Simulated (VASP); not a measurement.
GePd:

```
CELL_PARAMETERS angstrom
0.00000 4.18613 4.18613
4.18613 0.00000 4.18613
4.18613 4.18613 0.00000
ATOMIC_POSITIONS crystal
Ge 0.12500 0.12500 0.12500
Ge 0.12500 0.12500 0.62500
Ge 0.12500 0.62500 0.12500
Ge 0.62500 0.12500 0.12500
Pd 0.62500 0.62500 0.62500
Pd 0.62500 0.62500 0.12500
Pd 0.62500 0.12500 0.62500
Pd 0.12500 0.62500 0.62500
```

The cell was built by a generator and needn't be a form met in nature.

| Item | Value |
| --- | --- |
| Program | VASP 6.6.1 |
| Task | relaxation of cell and atoms |
| Functional | PBE |
| Potentials or basis | VASP PAW PBE potentials, release 64 (Ge_d, Pd) |
| Cutoff | 520 eV |
| k mesh | 4 × 4 × 4 |
| Occupations | gaussian, width 0.15 eV |
| Spin | no spin polarisation |

At the start: pressure -9.2 GPa; volume 18.34 Å³/atom.

Question: How do energy, volume and symmetry change on relaxing?

Answer: Over 3 steps the energy falls by 67.4 meV/atom and the volume is 16.35 Å³/atom (-10.8 %); space group Fd-3m (No. 227, to 0.05 Å).

Step by step:
| step | energy change (eV) | largest force (eV/Å) | pressure (GPa) | volume (Å³) |
| --- | --- | --- | --- | --- |
| 1 | 0.0000 | 0.0000 | -9.16 | 146.71 |
| 2 | -0.4466 | 0.0000 | 5.73 | 125.55 |
| 3 | -0.5393 | 0.0000 | -0.17 | 130.84 |

Final structure:
```yaml
crystal:
  lattice:
    - [0.00000, 4.02934, 4.02934]
    - [4.02934, 0.00000, 4.02934]
    - [4.02934, 4.02934, 0.00000]
  atoms:
    - { symbol: Ge, position: [0.12500, 0.12500, 0.12500] }
    - { symbol: Ge, position: [0.12500, 0.12500, 0.62500] }
    - { symbol: Ge, position: [0.12500, 0.62500, 0.12500] }
    - { symbol: Ge, position: [0.62500, 0.12500, 0.12500] }
    - { symbol: Pd, position: [0.62500, 0.62500, 0.62500] }
    - { symbol: Pd, position: [0.62500, 0.62500, 0.12500] }
    - { symbol: Pd, position: [0.62500, 0.12500, 0.62500] }
    - { symbol: Pd, position: [0.12500, 0.62500, 0.62500] }
```

Timing: the PBE cell relaxation behind this (8 atoms in its input) took 61 s on 2 MPI ranks of Intel Xeon Platinum 8488C (Sapphire Rapids). Command: `mpirun -np 2 vasp_std > vasp.out`. The host was shared, so the time is rough.
